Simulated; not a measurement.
**Polymorphs of Rb4SrSn**

Theory: DFT PBE, scalar-relativistic, plane waves, PAW. Settings: cutoff 420 eV, Γ-centred meshes spaced at most about 0.3 Å⁻¹, and about 0.25 Å⁻¹ or finer for metals (2π included), Gaussian smearing. No spin polarisation.

Energies over the elements count from the elements' standard structures at the same level, with no fitted energy shifts. The references include grey tin.

These are static total energies at zero pressure. Only the structures computed here compete, so a lower one can exist.

Invented guesses were relaxed alike, and ends that match in structure were merged. ΔE counts from the first row. Coordination counts all near atoms (those within 1.25 times the shortest distance at each site; a plus sign parts nearer from farther groups; a slash parts the counts of unlike sites). The ends were matched against large subsets of the Crystallography Open Database and the Materials Project, so a missing match doesn't prove that a structure is unreported.

| # | reached from | type and space group | atoms | Å³/atom | coordination | ΔE (meV/atom) | gap on mesh (eV) | in databases |
| --- | --- | --- | --- | --- | --- | --- | --- | --- |
| 1 | HfTiB4 type (P6/mmm) | P6/mmm (No. 191) | 6 | 55.3 | Rb 1+7, Sr 2+12, Sn 2+12 | 0 | 0.00 | no match |
| 2 | CaSnF4 type (P4/mmm) | P4/mmm (No. 123) | 6 | 77.5 | Rb 7, Sr 8, Sn 8 | 93 | 0.00 | no match |
| 3 | LaZnNi4 type (P-6m2) | P-6m2 (No. 187) | 6 | 60.2 | Rb 8/6+6, Sr 6+12, Sn 6+6 | 105 | 0.00 | no match |
| 4 | TbHoCo4 type (F-43m) | F-43m (No. 216) | 6 | 58.8 | Rb 6+6, Sr 16, Sn 16 | 216 | 0.00 | no match |

The lowest: Space group P6/mmm (No. 191), hexagonal, a = 6.995 Å, c = 7.826 Å. Rb has 1 Rb at 3.57 Å, 3 Rb at 4.04 Å, 1 Rb at 4.25 Å, 3 Sn at 4.42 Å and 3 Sr at 4.56 Å; around Sr lie 2 Sn at 3.91 Å and 12 Rb at 4.56 Å; around Sn lie 2 Sr at 3.91 Å and 12 Rb at 4.42 Å. Its energy over the elements is +0.07 eV/atom. The separate elements lie lower, so it is unstable against them. An observed structure of this formula, if there is one, may be missing.

```cif
data_structure
_symmetry_space_group_name_H-M 'P 1'
_symmetry_Int_Tables_number 1
_cell_length_a 6.9951
_cell_length_b 6.9951
_cell_length_c 7.8261
_cell_angle_alpha 90.000
_cell_angle_beta 90.000
_cell_angle_gamma 120.000
_cell_volume 331.64
loop_
_atom_site_label
_atom_site_type_symbol
_atom_site_fract_x
_atom_site_fract_y
_atom_site_fract_z
_atom_site_occupancy
Rb1 Rb 0.33333 0.66667 0.77180 1
Rb2 Rb 0.33333 0.66667 0.22820 1
Rb3 Rb 0.66667 0.33333 0.77180 1
Rb4 Rb 0.66667 0.33333 0.22820 1
Sr1 Sr 0.00000 0.00000 0.50000 1
Sn1 Sn 0.00000 0.00000 0.00000 1
```

The second: Space group P4/mmm (No. 123), tetragonal, a = 6.367 Å, c = 11.467 Å. Around Rb lie 2 Sn at 3.80 Å, 1 Rb at 4.16 Å, 4 Rb at 4.50 Å and 2 Sr at 4.85 Å; around Sr lie 8 Rb at 4.85 Å; Sn has 8 Rb at 3.80 Å. Counting all near atoms, the first has Rb 1+7, Sr 2+12, Sn 2+12 and the second has Rb 7, Sr 8, Sn 8. Shaken at random and relaxed again, row 2 came back. Cells without such a test can be saddle points. Some candidate types were left out of the draw beforehand, so a known form may be missing.
